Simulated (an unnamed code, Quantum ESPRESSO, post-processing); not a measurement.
# Thickness dependence of honeycomb ZnS, part 5 of 7

Wanted: polarisability and band edges of honeycomb ZnS, layer by layer.

Quantum ESPRESSO 7.5; plane-wave DFT, LDA, GBRV ultrasoft pseudopotentials; geometry by the unnamed code with PAW datasets.

So far. Step 7 (Band structure, 1 layer: no field): Along this path the valence top lies at Γ and the conduction bottom at Γ. The valence levels at Γ and K lie only 0.03 eV apart, so strain, functional or spin-orbit coupling can change their order. Step 13 (Electrostatic potential, 2 layers): The slope in the vacuum is 0.100 eV/Å for an applied 0.10 V/Å, as it should be.

**14. Band structure, 2 layers: no field**

File n2.f0.bands.in:

```
&control
  prefix = 'n2.f0.bands'
  outdir = './out'
  pseudo_dir = './pseudo'
  calculation = 'bands'
  tefield = .true.
  dipfield = .true.
/
&system
  ibrav = 0
  nat = 4
  ntyp = 2
  ecutwfc = 40
  ecutrho = 200
  occupations = 'smearing'
  smearing = 'fd'
  degauss = 0.004
  edir = 3
  emaxpos = 0.97
  eopreg = 0.04
  eamp = 0.0
  nbnd = 30
/
&electrons
  conv_thr = 1e-07
  mixing_beta = 0.4
  electron_maxstep = 120
  mixing_mode = 'local-TF'
/
ATOMIC_SPECIES
  S   32.0600  s_lda_v1.4.uspp.F.UPF
  Zn  65.3800  zn_lda_v1.uspp.F.UPF
CELL_PARAMETERS angstrom
  3.88128692067778 -0.00000000000000 -0.00000000000000
  -1.94064346033889 3.36129307268324 0.00000000000000
  -0.00000000000000 0.00000000000000 20.30000000000000
ATOMIC_POSITIONS crystal
  S   0.666666666667 0.333333333333 0.422859283201
  Zn  0.333333333333 0.666666666667 0.450598439216
  S   0.333333333333 0.666666666667 0.577140791134
  Zn  0.666666666667 0.333333333333 0.549401486449
K_POINTS crystal_b
4
  0.0000000000 0.0000000000 0.0000000000 12
  0.5000000000 0.0000000000 0.0000000000 12
  0.3333333333 0.3333333333 0.0000000000 12
  0.0000000000 0.0000000000 0.0000000000 1
```

Launch:

```
> cp -r out/n2.f0.save out/n2.f0.bands.save
> cp out/n2.f0.xml out/n2.f0.bands.xml
> OMP_NUM_THREADS=1 mpirun -n 2 pw.x -nk 2 -in n2.f0.bands.in > n2.f0.bands.out
```

What it wrote:

```text
[banner, memory and clock lines left out]
Program PWSCF v.7.5 starts

          URL

     Presently no symmetry can be used with electric field

     Atomic positions and unit cell read from directory:
     ./out/n2.f0.bands.save/

     G-vector sticks info

     bravais-lattice index     =            0
     lattice parameter (alat)  =       7.3346  a.u.
     unit-cell volume          =    1787.2066 (a.u.)^3
     number of atoms/cell      =            4
     number of atomic types    =            2
     number of electrons       =        52.00
     number of Kohn-Sham states=           30
     kinetic-energy cutoff     =      40.0000  Ry
     charge density cutoff     =     200.0000  Ry
     Exchange-correlation= SLA  PZ   NOGX NOGC
                           (   1   1   0   0   0   0   0)

     celldm(1)=   7.334569  celldm(2)=   0.000000  celldm(3)=   0.000000
     celldm(4)=   0.000000  celldm(5)=   0.000000  celldm(6)=   0.000000

     crystal axes: (cart. coord. in units of alat)
               a(1) = (   1.000000  -0.000000  -0.000000 )
               a(2) = (  -0.500000   0.866025   0.000000 )
               a(3) = (  -0.000000   0.000000   5.230224 )

     reciprocal axes: (cart. coord. in units 2 pi/alat)
               b(1) = (  1.000000  0.577350  0.000000 )
               b(2) = (  0.000000  1.154701  0.000000 )
               b(3) = (  0.000000  0.000000  0.191196 )

     PseudoPot. # 1 for S  read from file:
     ./pseudo/s_lda_v1.4.uspp.F.UPF
     Pseudo is Ultrasoft + core correction, Zval =  6.0
     Generated by new atomic code, or converted to UPF format
     Using radial grid of  907 points,  6 beta functions with:
                l(1) =   0
                l(2) =   0
                l(3) =   1
                l(4) =   1
                l(5) =   2
                l(6) =   2
     Q(r) pseudized with  8 coefficients,  rinner =    1.300   1.300   1.300
                                                       1.300   1.300

     PseudoPot. # 2 for Zn read from file:
     ./pseudo/zn_lda_v1.uspp.F.UPF
     Pseudo is Ultrasoft, Zval = 20.0
     Generated by new atomic code, or converted to UPF format
     Using radial grid of  943 points,  6 beta functions with:
                l(1) =   0
                l(2) =   0
                l(3) =   1
                l(4) =   1
                l(5) =   2
                l(6) =   2
     Q(r) pseudized with  8 coefficients,  rinner =    1.100   1.100   1.100
                                                       1.100   1.100

     atomic species   valence    mass     pseudopotential
     S                 6.00    32.06000     S ( 1.00)
     Zn               20.00    65.38000     Zn( 1.00)

     No symmetry found

   Cartesian axes

     site n.     atom                  positions (alat units)
         1        S      tau(   1) = (   0.5000000   0.2886751   2.2116488  )
         2        Zn     tau(   2) = (  -0.0000000   0.5773503   2.3567308  )
         3        S      tau(   3) = (  -0.0000000   0.5773503   3.0185756  )
         4        Zn     tau(   4) = (   0.5000000   0.2886751   2.8734928  )

     number of k points=    37  Fermi-Dirac smearing, width (Ry)=  0.0040
                       cart. coord. in units 2pi/alat
        k(    1) = (   0.0000000   0.0000000   0.0000000), wk =   0.0540541
        k(    2) = (   0.0416667   0.0240563   0.0000000), wk =   0.0540541
        k(    3) = (   0.0833333   0.0481125   0.0000000), wk =   0.0540541
        k(    4) = (   0.1250000   0.0721688   0.0000000), wk =   0.0540541
        k(    5) = (   0.1666667   0.0962250   0.0000000), wk =   0.0540541
        k(    6) = (   0.2083333   0.1202813   0.0000000), wk =   0.0540541
        k(    7) = (   0.2500000   0.1443376   0.0000000), wk =   0.0540541
        k(    8) = (   0.2916667   0.1683938   0.0000000), wk =   0.0540541
        k(    9) = (   0.3333333   0.1924501   0.0000000), wk =   0.0540541
        k(   10) = (   0.3750000   0.2165064   0.0000000), wk =   0.0540541
        k(   11) = (   0.4166667   0.2405626   0.0000000), wk =   0.0540541
        k(   12) = (   0.4583333   0.2646189   0.0000000), wk =   0.0540541
        k(   13) = (   0.5000000   0.2886751   0.0000000), wk =   0.0540541
        k(   14) = (   0.4861111   0.3127314   0.0000000), wk =   0.0540541
        k(   15) = (   0.4722222   0.3367877   0.0000000), wk =   0.0540541
        k(   16) = (   0.4583333   0.3608439   0.0000000), wk =   0.0540541
        k(   17) = (   0.4444444   0.3849002   0.0000000), wk =   0.0540541
        k(   18) = (   0.4305556   0.4089564   0.0000000), wk =   0.0540541
        k(   19) = (   0.4166667   0.4330127   0.0000000), wk =   0.0540541
        k(   20) = (   0.4027778   0.4570690   0.0000000), wk =   0.0540541
        k(   21) = (   0.3888889   0.4811252   0.0000000), wk =   0.0540541
        k(   22) = (   0.3750000   0.5051815   0.0000000), wk =   0.0540541
        k(   23) = (   0.3611111   0.5292377   0.0000000), wk =   0.0540541
        k(   24) = (   0.3472222   0.5532940   0.0000000), wk =   0.0540541
        k(   25) = (   0.3333333   0.5773503   0.0000000), wk =   0.0540541
        k(   26) = (   0.3055556   0.5292377   0.0000000), wk =   0.0540541
        k(   27) = (   0.2777778   0.4811252   0.0000000), wk =   0.0540541
        k(   28) = (   0.2500000   0.4330127   0.0000000), wk =   0.0540541
        k(   29) = (   0.2222222   0.3849002   0.0000000), wk =   0.0540541
        k(   30) = (   0.1944444   0.3367877   0.0000000), wk =   0.0540541
        k(   31) = (   0.1666667   0.2886751   0.0000000), wk =   0.0540541
        k(   32) = (   0.1388889   0.2405626   0.0000000), wk =   0.0540541
        k(   33) = (   0.1111111   0.1924501   0.0000000), wk =   0.0540541
        k(   34) = (   0.0833333   0.1443376   0.0000000), wk =   0.0540541
        k(   35) = (   0.0555556   0.0962250   0.0000000), wk =   0.0540541
        k(   36) = (   0.0277778   0.0481125   0.0000000), wk =   0.0540541
        k(   37) = (   0.0000000   0.0000000   0.0000000), wk =   0.0540541

     Dense  grid:    85565 G-vectors     FFT dimensions: (  36,  36, 180)

     Smooth grid:    61121 G-vectors     FFT dimensions: (  30,  30, 160)

     The potential is recalculated from file :
     ./out/n2.f0.bands.save/charge-density

     negative rho (up, down):  8.127E-04 0.000E+00

     Adding external electric field

     Computed dipole along edir(3) :
        Dipole               -0.0000 Ry au,         -0.0000 Debye
        Dipole field         -0.0000 Ry au,

        Potential amp.        0.0000 Ry
        Total length         36.8270 bohr

     Starting wfcs are   34 randomized atomic wfcs

     Band Structure Calculation
[...]
-3.7870  -3.3455   0.6587   1.4840   1.9940   3.2449

          k = 0.4722 0.3368 0.0000 (  7630 PWs)   bands (ev):

  -126.7723-126.7722 -81.4082 -81.4081 -81.4077 -81.4060 -81.4058 -81.4058
   -14.5695 -14.3266  -9.0429  -8.9325  -8.9009  -8.8676  -8.8002  -8.7621
    -8.7237  -8.6038  -8.4619  -8.3921  -7.4946  -6.8192  -4.9439  -4.5984
    -3.8427  -3.3520   0.7869   1.5659   2.0096   3.2736

          k = 0.4583 0.3608 0.0000 (  7628 PWs)   bands (ev):

  -126.7723-126.7722 -81.4082 -81.4081 -81.4077 -81.4060 -81.4058 -81.4058
   -14.5592 -14.3250  -9.0351  -8.9310  -8.8961  -8.8789  -8.8046  -8.7468
    -8.7272  -8.5867  -8.4714  -8.3869  -7.4740  -6.8195  -5.0780  -4.5859
    -3.9253  -3.3637   0.9897   1.6909   2.0355   3.3236

          k = 0.4444 0.3849 0.0000 (  7626 PWs)   bands (ev):

  -126.7723-126.7722 -81.4082 -81.4081 -81.4077 -81.4060 -81.4058 -81.4058
   -14.5451 -14.3233  -9.0243  -8.9304  -8.8898  -8.8854  -8.8102  -8.7367
    -8.7319  -8.5606  -8.4828  -8.3813  -7.4450  -6.8208  -5.2469  -4.5765
    -4.0197  -3.3814   1.2536   1.8438   2.0712   3.3984

          k = 0.4306 0.4090 0.0000 (  7610 PWs)   bands (ev):

  -126.7723-126.7722 -81.4082 -81.4081 -81.4077 -81.4060 -81.4058 -81.4058
   -14.5277 -14.3217  -9.0108  -8.9311  -8.8858  -8.8822  -8.8168  -8.7378
    -8.7327  -8.5269  -8.4952  -8.3757  -7.4076  -6.8243  -5.4380  -4.5825
    -4.1034  -3.4058   1.5628   2.0059   2.1168   3.5014

          k = 0.4167 0.4330 0.0000 (  7602 PWs)   bands (ev):

  -126.7723-126.7722 -81.4082 -81.4081 -81.4078 -81.4060 -81.4058 -81.4058
   -14.5074 -14.3209  -8.9950  -8.9322  -8.8814  -8.8737  -8.8239  -8.7446
    -8.7337  -8.5083  -8.4883  -8.3701  -7.3618  -6.8311  -5.6394  -4.6204
    -4.1506  -3.4377   1.8982   2.1586   2.1732   3.6335

          k = 0.4028 0.4571 0.0000 (  7590 PWs)   bands (ev):

  -126.7723-126.7722 -81.4082 -81.4081 -81.4078 -81.4060 -81.4058 -81.4058
   -14.4850 -14.3213  -8.9775  -8.9320  -8.8744  -8.8648  -8.8307  -8.7521
    -8.7385  -8.5215  -8.4479  -8.3646  -7.3078  -6.8427  -5.8404  -4.6925
    -4.1500  -3.4776   2.1914   2.2857   2.2875   3.7878

          k = 0.3889 0.4811 0.0000 (  7596 PWs)   bands (ev):

  -126.7723-126.7723 -81.4082 -81.4081 -81.4078 -81.4060 -81.4058 -81.4058
   -14.4611 -14.3237  -8.9593  -8.9297  -8.8682  -8.8559  -8.8350  -8.7597
    -8.7462  -8.5343  -8.4090  -8.3591  -7.2464  -6.8606  -6.0311  -4.7801
    -4.1128  -3.5262   2.2818   2.3851   2.5794   3.8117

          k = 0.3750 0.5052 0.0000 (  7604 PWs)   bands (ev):

  -126.7723-126.7723 -81.4082 -81.4081 -81.4078 -81.4060 -81.4058 -81.4058
   -14.4365 -14.3288  -8.9415  -8.9253  -8.8677  -8.8477  -8.8324  -8.7668
    -8.7558  -8.5460  -8.3749  -8.3535  -7.1792  -6.8858  -6.2016  -4.8630
    -4.0533  -3.5837   2.3498   2.4507   2.8157   3.7766

          k = 0.3611 0.5292 0.0000 (  7614 PWs)   bands (ev):

  -126.7723-126.7723 -81.4082 -81.4081 -81.4078 -81.4060 -81.4058 -81.4058
   -14.4121 -14.3373  -8.9260  -8.9189  -8.8736  -8.8407  -8.8231  -8.7729
    -8.7665  -8.5558  -8.3489  -8.3475  -7.1102  -6.9182  -6.3404  -4.9284
    -3.9801  -3.6504   2.4118   2.4872   2.9252   3.8581

          k = 0.3472 0.5533 0.0000 (  7586 PWs)   bands (ev):

  -126.7723-126.7723 -81.4082 -81.4082 -81.4078 -81.4060 -81.4058 -81.4058
   -14.3887 -14.3500  -8.9147  -8.9117  -8.8821  -8.8358  -8.8121  -8.7772
    -8.7765  -8.5625  -8.3411  -8.3345  -7.0463  -6.9564  -6.4338  -4.9693
    -3.8984  -3.7264   2.4613   2.4989   2.9437   3.9933

          k = 0.3333 0.5774 0.0000 (  7596 PWs)   bands (ev):

  -126.7723-126.7723 -81.4082 -81.4082 -81.4078 -81.4060 -81.4058 -81.4058
   -14.3674 -14.3674  -8.9087  -8.9087  -8.8876  -8.8340  -8.8063  -8.7801
    -8.7801  -8.5650  -8.3342  -8.3342  -6.9969  -6.9969  -6.4671  -4.9831
    -3.8112  -3.8112   2.4903   2.4903   2.9406   4.1003

          k = 0.3056 0.5292 0.0000 (  7607 PWs)   bands (ev):

  -126.7723-126.7723 -81.4082 -81.4081 -81.4078 -81.4060 -81.4058 -81.4058
   -14.4188 -14.3343  -8.9372  -8.9117  -8.8712  -8.8414  -8.8171  -8.7890
    -8.7617  -8.5547  -8.3757  -8.3198  -7.0638  -6.9361  -6.3503  -4.9307
    -4.0041  -3.6300   2.4304   2.4887   2.9619   3.8717

          k = 0.2778 0.4811 0.0000 (  7601 PWs)   bands (ev):

  -126.7723-126.7722 -81.4082 -81.4081 -81.4078 -81.4060 -81.4059 -81.4058
   -14.4941 -14.3188  -8.9882  -8.9279  -8.8622  -8.8510  -8.8187  -8.8112
    -8.7482  -8.5307  -8.4476  -8.3101  -7.0705  -6.8439  -6.0876  -4.7869
    -4.2185  -3.4526   2.3422   2.4662   2.9655   3.5775

          k = 0.2500 0.4330 0.0000 (  7639 PWs)   bands (ev):

  -126.7723-126.7722 -81.4082 -81.4081 -81.4078 -81.4060 -81.4059 -81.4058
   -14.5929 -14.3248  -9.0511  -8.9518  -8.8938  -8.8415  -8.8394  -8.8001
    -8.7599  -8.5065  -8.5040  -8.3153  -6.9765  -6.6859  -5.7598  -4.5743
    -4.4353  -3.2926   2.2532   2.4513   2.9033   3.2738

          k = 0.2222 0.3849 0.0000 (  7647 PWs)   bands (ev):

  -126.7723-126.7722 -81.4083 -81.4080 -81.4077 -81.4060 -81.4059 -81.4058
   -14.7112 -14.3530  -9.1140  -8.9826  -8.9336  -8.8670  -8.8286  -8.8086
    -8.7640  -8.5244  -8.4888  -8.3395  -6.7683  -6.4856  -5.4024  -4.6212
    -4.3145  -3.1606   2.1715   2.4025   2.8178   2.9903

          k = 0.1944 0.3368 0.0000 (  7655 PWs)   bands (ev):

  -126.7724-126.7722 -81.4083 -81.4079 -81.4077 -81.4060 -81.4060 -81.4058
   -14.8423 -14.4008  -9.1661  -9.0183  -8.9781  -8.8802  -8.8656  -8.8104
    -8.7324  -8.5236  -8.4782  -8.3770  -6.4556  -6.2932  -5.0572  -4.7029
    -4.0272  -3.0629   2.0683   2.2504   2.7655   2.7671

          k = 0.1667 0.2887 0.0000 (  7663 PWs)   bands (ev):

  -126.7724-126.7722 -81.4083 -81.4079 -81.4077 -81.4060 -81.4060 -81.4058
   -14.9778 -14.4627  -9.2017  -9.0545  -9.0215  -8.9215  -8.8812  -8.7925
    -8.6962  -8.5168  -8.4765  -8.4175  -6.1857  -6.0559  -4.8183  -4.5265
    -3.7318  -3.0003   1.8750   1.9839   2.6617   2.7636

          k = 0.1389 0.2406 0.0000 (  7661 PWs)   bands (ev):

  -126.7724-126.7722 -81.4083 -81.4078 -81.4076 -81.4061 -81.4060 -81.4058
   -15.1089 -14.5315  -9.2208  -9.0914  -9.0566  -8.9731  -8.8723  -8.7746
    -8.6569  -8.5097  -8.4966  -8.4427  -6.2064  -5.5868  -4.5559  -4.1981
    -3.4476  -2.9682   1.5681   1.6383   2.6895   2.8161

          k = 0.1111 0.1925 0.0000 (  7657 PWs)   bands (ev):

  -126.7724-126.7722 -81.4083 -81.4077 -81.4076 -81.4061 -81.4061 -81.4058
   -15.2275 -14.5997  -9.2266  -9.1287  -9.0793  -9.0179  -8.8551  -8.7590
    -8.6173  -8.5392  -8.5023  -8.4482  -6.3102  -5.0674  -4.1832  -3.8741
    -3.1937  -2.9589   1.1790   1.2443   2.8010   2.9399

          k = 0.0833 0.1443 0.0000 (  7681 PWs)   bands (ev):

  -126.7724-126.7722 -81.4083 -81.4076 -81.4076 -81.4061 -81.4061 -81.4058
   -15.3268 -14.6605  -9.2240  -9.1622  -9.0927  -9.0546  -8.8309  -8.7467
    -8.5871  -8.5833  -8.4915  -8.4493  -6.4361  -4.5226  -3.7813  -3.5642
    -3.0049  -2.9460   0.7359   0.8228   2.9494   3.1346

          k = 0.0556 0.0962 0.0000 (  7683 PWs)   bands (ev):

  -126.7724-126.7722 -81.4083 -81.4076 -81.4075 -81.4061 -81.4061 -81.4058
   -15.4014 -14.7081  -9.2179  -9.1882  -9.1000  -9.0819  -8.8006  -8.7379
    -8.6349  -8.5620  -8.4745  -8.4497  -6.5471  -3.9919  -3.5034  -3.1949
    -3.0013  -2.8187   0.2812   0.4046   3.0819   3.3185

          k = 0.0278 0.0481 0.0000 (  7707 PWs)   bands (ev):

  -126.7724-126.7722 -81.4083 -81.4075 -81.4075 -81.4061 -81.4061 -81.4058
   -15.4477 -14.7384  -9.2123  -9.2045  -9.1036  -9.0988  -8.7652  -8.7326
    -8.6809  -8.5529  -8.4573  -8.4500  -6.6218  -3.5449  -3.3651  -3.0468
    -2.8464  -2.7284  -0.0947   0.0602   3.1538   3.2202

          k = 0.0000 0.0000 0.0000 (  7691 PWs)   bands (ev):

  -126.7724-126.7722 -81.4083 -81.4075 -81.4075 -81.4061 -81.4061 -81.4058
   -15.4634 -14.7488  -9.2101  -9.2101  -9.1046  -9.1046  -8.7309  -8.7309
    -8.7187  -8.5507  -8.4501  -8.4501  -6.6481  -3.3214  -3.3214  -3.1085
    -2.6992  -2.6992  -0.2490  -0.0829   3.1720   3.1859

     XML data file, pseudopotentials, collected wavefunctions

```

Numbers from this step:

```
dipole along the normal              : 0 e·Å
valence top, on the run's zero       : -2.699 eV
conduction bottom, on the run's zero : -0.2490 eV
gap by band count                    : 2.450 eV
```

Band numbers count within the set of bands kept for display. The electronic bands at the labelled points (eV, zero at the highest filled level of the SCF mesh; v1 is the highest filled band, c1 the lowest empty one):

```
  point     v4     v3     v2     v1    c1    c2    c3    c4
      Γ  -0.62  -0.41   0.00   0.00  2.45  2.62  5.87  5.88
halfway  -1.92  -1.44  -0.58  -0.31  3.72  4.14  5.14  6.37
      M  -2.13  -1.91  -1.07  -0.64  3.31  4.15  4.69  5.93
halfway  -2.94  -1.92  -1.45  -0.74  4.60  4.86  4.87  6.33
      K  -3.77  -2.28  -1.11  -1.11  5.19  5.19  5.64  6.80
halfway  -2.12  -1.83  -1.03  -0.30  4.57  4.68  5.36  5.46
      Γ  -0.62  -0.41   0.00   0.00  2.45  2.62  5.87  5.88
```

Along this path the valence top lies at Γ and the conduction bottom at Γ.

**15. Polarisability from the dipole between 0 and 0.1 V/A, 2 layers**

Numbers from this step:

| Quantity | Value |
| --- | --- |
| polarisability a cell | 5.109 Å³ |
| sheet polarisability 4πα/A | 4.921 Å |

The change of the potential energy, second field less first by z:

```
z (Å)  change of the potential energy, second field less first (eV)
  0.0                                                        -0.384
  0.5                                                        -0.719
  1.0                                                        -0.669
  1.5                                                        -0.619
  2.0                                                        -0.569
  2.5                                                        -0.519
  3.0                                                        -0.469
  3.5                                                        -0.419
  4.0                                                        -0.369
  4.5                                                        -0.319
  5.0                                                        -0.269
  5.5                                                        -0.219
  6.0                                                        -0.170
  6.5                                                        -0.122
  7.0                                                       -0.0784
  7.5                                                       -0.0443
  8.0                                                       -0.0251
  8.5                                                       -0.0180
  9.0                                                       -0.0142
  9.5                                                       -0.0107
 10.0                                                      -0.00316
 10.5                                                       0.00692
 11.0                                                        0.0122
 11.5                                                        0.0153
 12.0                                                        0.0198
 12.5                                                        0.0307
 13.0                                                        0.0565
 13.5                                                        0.0955
 14.0                                                         0.141
 14.5                                                         0.190
 15.0                                                         0.240
 15.5                                                         0.289
 16.0                                                         0.339
 16.5                                                         0.389
 17.0                                                         0.439
 17.5                                                         0.489
 18.0                                                         0.539
 18.5                                                         0.589
 19.0                                                         0.639
 19.5                                                         0.689
 20.0                                                         0.154
```

(Part 5 of 7 ends here.)

[Logs are printed without paths, hosts, clocks, repeated set-up lines and the standing remarks that a program may print on its own settings, such as how far it seeks lower states.]

[Hosts, paths, dates, database ids (printed as entryN), source tags and the programs' standing remarks are cut or masked in the printed files.]

[Maps of the electrostatic potential energy from the unnamed code leave out the sawtooth potential of an applied field or a dipole correction, so their vacuum need not be flat; planar profiles and work functions include it.]
